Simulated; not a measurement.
# Settings compared: LiPtF6

Input:

```yaml
crystal:
  lattice:
    - [2.517293, 4.360079, 0.0]
    - [-2.517293, 4.360079, 0.0]
    - [-2.517293, 1.453356, 4.517866]
  atoms:
    - { symbol: Li, position: [0.5, 0.0, 0.5] }
    - { symbol: Pt, position: [0.0, 0.0, 0.0] }
    - { symbol: F, position: [0.238, 0.1248, 0.7609] }
    - { symbol: F, position: [0.6372, 0.4771, 0.7609] }
    - { symbol: F, position: [0.8857, 0.8763, 0.7609] }
    - { symbol: F, position: [0.762, 0.8752, 0.2391] }
    - { symbol: F, position: [0.3628, 0.5229, 0.2391] }
    - { symbol: F, position: [0.1143, 0.1237, 0.2391] }
  symmetry: { tolerance: 0.0003 }
kpoints:
  mp_grid: { grid: [5, 5, 5], shift: [0, 0, 0] }
magnetization:
  spin_polarized: false
scf:
  occupations: { method: cold, width: 0.0842 }
hamiltonian:
  pseudopotentials: { kind: paw }
  xc: r2scan
basis:
  ecutwfc: 500
output:
  forces: true
  stress: true
  eigenvalues: true
```

The command:

```bash
dft run input.yaml --threads 1 --pin off --max-ram 2560MiB --backend cpu --events-out ev --progress --plain --runs-dir out
```

Origin of the cell: a known structure type with other elements, at an estimated volume, so it need not be a known compound.

Output of this run (shortened):

```
Warning: crystal.lattice misses the space group found at crystal.symmetry.tolerance 3.0e-4 in a digit that the deck types, which is why this is a warning: making the lattice exact moves one o […]
Pseudopotentials: kind: paw
Pseudopotential: Li, paw, valence charge 3, recommended cutoff 500 eV (meta_gga), Li.paw
Pseudopotential: Pt, paw, valence charge 18, recommended cutoff 500 eV (meta_gga), Pt.paw
Pseudopotential: F, paw, valence charge 7, recommended cutoff 500 eV (meta_gga), F.paw
Functional definition: r2SCAN
  exchange = r2scan_x(k0 = k0, k1 = k1, a1 = a1)
  correlation = r2scan_c
Crystal: 8 atoms, lattice volume = 99.173 Å³
Basis set: ecut = 500 eV, 2531 PW (Γ), exchange–correlation on 160×160×160 points (64 copies of the dense FFT grid, shifted against one another)
Bands: 40, of which v1, the nominal top of the filled ones, is band 32 counted from 1 (31 counted from 0)
[… 11 lines left out …]
Initial density: superposition of atomic densities (neutral atoms: chi_scale 0, normalization atom), corrected by the library's trained network
Functional: x = r2scan, c = r2scan; τ floored in thin density (d = 2e-4 eV/Å³)
SCF iter   1: F=—  HF=-17597.848721 eV  Δρ=1.28e-2  dr2=1.33e-1  dr2_τ=4.04e-1  defer=3
SCF iter   2: F=—  HF=-17597.948361 eV  S|Δr|=    0.00e0  Δρ=1.18e-2  dr2=1.06e-1  dr2_τ=4.86e-3  defer=66
SCF iter   3: F=—  HF=-17597.942964 eV  S|Δr|=    0.00e0  Δρ=7.48e-3  dr2=7.69e-2  dr2_τ=1.23e-3  defer=66
SCF iter   4: F=—  HF=-17597.939735 eV  S|Δr|=    0.00e0  Δρ=6.67e-3  dr2=6.12e-2  dr2_τ=8.41e-4  defer=66
SCF iter   5: F=—  HF=-17597.929980 eV  S|Δr|=    0.00e0  Δρ=3.15e-3  dr2=1.31e-2  dr2_τ=2.97e-4  defer=66
SCF iter   6: F=—  HF=-17597.926907 eV  S|Δr|=    0.00e0  Δρ=7.05e-4  dr2=6.88e-4  dr2_τ=3.25e-5  defer=66
SCF iter   7: F=—  HF=-17597.926965 eV  S|Δr|=    0.00e0  Δρ=1.51e-4  dr2=1.94e-5  dr2_τ=2.71e-6  defer=66
SCF iter   8: F=—  HF=-17597.926981 eV  S|Δr|=    0.00e0  Δρ=4.40e-5  dr2=9.33e-7  dr2_τ=1.11e-7  defer=66
SCF iter   9: F=-17597.926981 eV  HF=-17597.926981 eV  S|Δr|=    0.00e0  Δρ=7.97e-6  dr2=2.42e-8  dr2_τ=6.00e-9
SCF 1 converged in 9 iterations: F = -17597.926981 eV  dr2 = 2.42e-8
SCF converged after 9 iterations
Stability not checked: this state was not tested for a lower state beside it, because cold or Methfessel-Paxton smearing, or corrected tetrahedra, fill the levels in a way that the test cannot read (fill_not_monotonic; […]
Free energy (F): -17597.926981 eV
Harris-Foulkes:  -17597.926981 eV  (|F-HF|=8.99e-9)
Internal energy: -17597.933231 eV  (E = F + TS)
E sigma→0 (E₀):  -17597.929065 eV
Entropy (-TS):   0.006250 eV (0.781 meV/atom)
Fermi energy:    2.238599 eV
--- Per-component energies (eV) ---
  E_band       = -911.829531
  E_kinetic    = 1896.376741
  E_local      = -7085.556660  (includes V_loc(G=0)·N_el)
  E_nonlocal   = 604.500992
  E_hartree    = 2682.603786
  E_xc         = -730.923491
  E_vxc        = -1041.886653  (∫ρ·V_xc dr)
  E_paw        = -10715.842068  (= ΣΔE_a)
  E_vpaw       = -723.666532  (= ΣTr[D̂ρ^β])
  E_aug_tail   = 0.005786  (compensation charges beyond the density's cutoff)
  E_vtau       = 73.192100  (kinetic-family band-sum trace: ∫τ·v_τ [+ j·A + Jᵃ·Aᵃ] dr)
  E_ewald      = -4248.678475
  E_core_change = -0.419844  (= ΣΔE_core)
  E_smearing   = 0.006250  (= −TS)
  Σ components = -17597.926981   (vs F -17597.926981, Δ=0.00e0)
--- Forces (eV/Å), atoms counted from 1 ---
[… 3 lines left out …]
  atom   4  F     -0.829937     0.087233    -0.600140
  atom   5  F      0.339423    -0.762362    -0.600140
  atom   6  F     -0.490514    -0.675130     0.600139
  atom   7  F      0.829937    -0.087233     0.600140
  atom   8  F     -0.339423     0.762362     0.600140
  max |Σ_I F_I| component: 2.22e-16 eV/Å
--- Stress (GPa, compression-positive) ---
        5.103613       0.000003       0.000000
       -0.000003       5.103613       0.000000
       -0.000000       0.000000       4.839676
  P = ⅓ Tr σ = 5.0156 GPa (50.156 kbar)
```

The same input was run again with these changes:

1. `scf.lower_state_search` default → standard
2. `scf.mixing.algorithm` default → anderson; `scf.mixing.beta` default → 0.3
3. `basis.ecutwfc` 500 → "40.4 Ry"
4. `hamiltonian.hubbard` default → { sites: [{ species: Pt, l: d, u_eff: 5.0 }], double_counting: fll }

```csv
run,end,SCF iterations,P (GPa),max force component (eV/Å),moment (μB),ΔE(σ→0) (meV/atom)
base,converged,9,5.02,0.830,–,0
1,converged,9,5.02,0.830,–,0.00
2,converged,13,5.02,0.830,–,0.00
3,converged,9,5.00,0.829,–,-2.15
4,converged,17,6.09,1.008,–,–
```

Energies are compared only where functional, datasets, charge and starting cell are the same.

Caveats of the base run: no moments, though an odd count or open d shells may carry them; no spin-orbit coupling, though heavy elements are present; the k mesh is coarse if the cell is a metal.

Time of the base run: 5.8 s on 1 thread of AMD EPYC 9R45 (Zen 5) (shared host), peak memory 0.75 GiB, from the program's own first density.
